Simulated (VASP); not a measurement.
# VASP 6.6.1 run: GeSe

INCAR

```
ENCUT = 520
LASPH = .TRUE.
NBANDS = 17
ISMEAR = -1
PREC = Single
NSW = 0
IBRION = -1
NELM = 120
SIGMA = 0.02
LWAVE = .FALSE.
EDIFF = 1E-7
ISIF = 2
LCHARG = .FALSE.
LREAL = .FALSE.
GGA = PE
```

KPOINTS

```
KPOINTS created by Atomic Simulation Environment
0
Gamma
8 8 8
0 0 0
```

POSCAR

```
Ge Se
 1.0000000000000000
     0.0000000000000000    2.6984549428000002    2.6984549428000002
     2.6984549428000002    0.0000000000000000    2.6984549428000002
     2.6984549428000002    2.6984549428000002    0.0000000000000000
 Ge  Se
   1   1
Cartesian
  0.0000000000000000  0.0000000000000000  0.0000000000000000
  2.6984549428000002  2.6984549428000002  2.6984549428000002
```

The recommended PBE PAW datasets give the neutral cell 20 valence electrons.

Command

```
mpirun -np 1 vasp_std
```

**Question.** How does this run end, and what does it give?

**Answer.** It converged. Results: gap between bands v and c on the k mesh 0.44 eV; least direct gap on the k mesh 0.44 eV; pressure 11.4 GPa. Band v is the last that the valence electrons fill when counted band by band, and c is the next.

OSZICAR

```
N       E                     dE             d eps       ncg     rms          rms(c)
DAV:   1     0.117341298112E+03    0.11734E+03   -0.10100E+04  1075   0.257E+03
DAV:   2     0.559897501105E+01   -0.11174E+03   -0.10786E+03  1082   0.463E+02
DAV:   3    -0.799420411261E+01   -0.13593E+02   -0.13497E+02  1155   0.996E+01
DAV:   4    -0.830204587886E+01   -0.30784E+00   -0.30765E+00  1163   0.154E+01
DAV:   5    -0.830581043531E+01   -0.37646E-02   -0.37643E-02  1261   0.193E+00    0.400E+00
DAV:   6    -0.825319549470E+01    0.52615E-01   -0.11975E-01  1423   0.235E+00    0.246E+00
DAV:   7    -0.825397591030E+01   -0.78042E-03   -0.35758E-02  1136   0.954E-01    0.856E-01
DAV:   8    -0.825489280389E+01   -0.91689E-03   -0.43473E-03  1282   0.729E-01    0.680E-02
DAV:   9    -0.825490934961E+01   -0.16546E-04   -0.35796E-04  1445   0.292E-01    0.369E-02
DAV:  10    -0.825492359604E+01   -0.14246E-04   -0.41088E-05  1206   0.464E-02    0.756E-03
DAV:  11    -0.825492494296E+01   -0.13469E-05   -0.13884E-05  1400   0.568E-02    0.360E-03
DAV:  12    -0.825492467595E+01    0.26701E-06   -0.87432E-07  1080   0.626E-03    0.225E-03
DAV:  13    -0.825492442426E+01    0.25169E-06   -0.17651E-07  1039   0.482E-03    0.670E-04
DAV:  14    -0.825492438433E+01    0.39925E-07   -0.23140E-08   571   0.949E-04
   1 F= -.82549244E+01 E0= -.82549243E+01  d E =-.205719E-06
```

Standard output (part)

```
POSCAR found type information on POSCAR GeSe
 POSCAR found :  2 types and       2 ions
 LDA part: xc-table for (Slater+PW92), standard interpolation
 POSCAR, INCAR and KPOINTS ok, starting setup
 WAVECAR not read
 entering main loop
```

On sound settings PBE gives a gap of 0.44 eV on its mesh and a pressure of 11.4 GPa for the intended cell.

Time and hardware: the VASP run behind this (2 atoms in its input) took 14 s on one MPI rank of Intel Xeon Platinum 8488C. The host was shared, so the time is rough.
